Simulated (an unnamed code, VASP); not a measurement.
One calculation of Cu, two programs

INCAR

```
PREC     = Accurate       # precision mode
ENCUT    = 600            # plane-wave cutoff, eV
EDIFF    = 1E-6           # SCF threshold, eV
ISMEAR   = -1             # smearing method
SIGMA    = 0.1            # smearing width, eV
LREAL    = False          # projectors in reciprocal space
LASPH    = True           # aspherical terms in the spheres
NELM     = 100            # most SCF steps
ALGO     = Normal         # electronic algorithm
ISIF     = 3              # what is computed and relaxed
LWAVE    = False          # write WAVECAR
LCHARG   = False          # write CHGCAR
GGA      = PS             # functional
IBRION   = 2              # ionic algorithm
NSW      = 60             # ionic steps
EDIFFG   = -0.005         # ionic threshold
```

File KPOINTS:

```
Automatic mesh
0
Gamma
  21 21 21
```

POSCAR

```
Cu
1.0
    0.0000000000      1.7813926735      1.7813926735
    1.7813926735      0.0000000000      1.7813926735
    1.7813926735      1.7813926735      0.0000000000
Cu
1
Direct
    0.0000000000      0.0000000000      0.0000000000
```

Input for the unnamed code:

```yaml
crystal:
  lattice:
    - [0.0, 1.7813926735, 1.7813926735]
    - [1.7813926735, 0.0, 1.7813926735]
    - [1.7813926735, 1.7813926735, 0.0]
  atoms:
    - { symbol: Cu, position: [0.0, 0.0, 0.0] }
kpoints:
  mp_grid: { grid: [21, 21, 21] }
scf:
  occupations: { method: fermi_dirac, width: 0.1 }
hamiltonian:
  xc: pbesol
  pseudopotentials: { kind: paw }
output:
  forces: true
  stress: true
relax:
  f_tol: 0.005
  max_steps: 40
  cell: {}
```

Alike in both runs: task relaxation of cell and atoms; functional PBEsol; k mesh 21 × 21 × 21; occupations fermi-dirac, width 0.1 eV; no spin polarisation.

|  | VASP | unnamed code |
| --- | --- | --- |
| version | VASP 6.6.1 | unnamed code |
| potentials or method | VASP PAW PBE potentials, release 64 (Cu) | PAW with the unnamed code's default frozen-core files, scalar-relativistic |
| plane-wave cutoff (eV) | 600 | 420 |
| valence electrons in the cell | 11 | 19 |

```csv
,VASP,unnamed code,unnamed code less VASP
relaxed volume (Å³/atom),11.36,11.31,-0.048
relaxed cell length with the largest relative difference (Å),2.523,2.520,-0.0035
```

The two sets of potentials don't hold the same shells in valence.

Caveats: the PAW data sets were made with another functional, which shifts forces and pressure a little (VASP).

Cost of the runs:

- unnamed code: 7.3 s of wall time on 1 thread of an Intel Xeon 6975P-C (Granite Rapids), started by `dft run input.yaml --threads 1 --pin off --max-ram 3584MiB --backend cpu --events-out ev --progress --plain --runs-dir out`.

Each time is that of a single run on a host shared with other jobs, which can slow it. The unnamed code's time covers its whole relaxation, of 4 steps. The unnamed code was a development build.
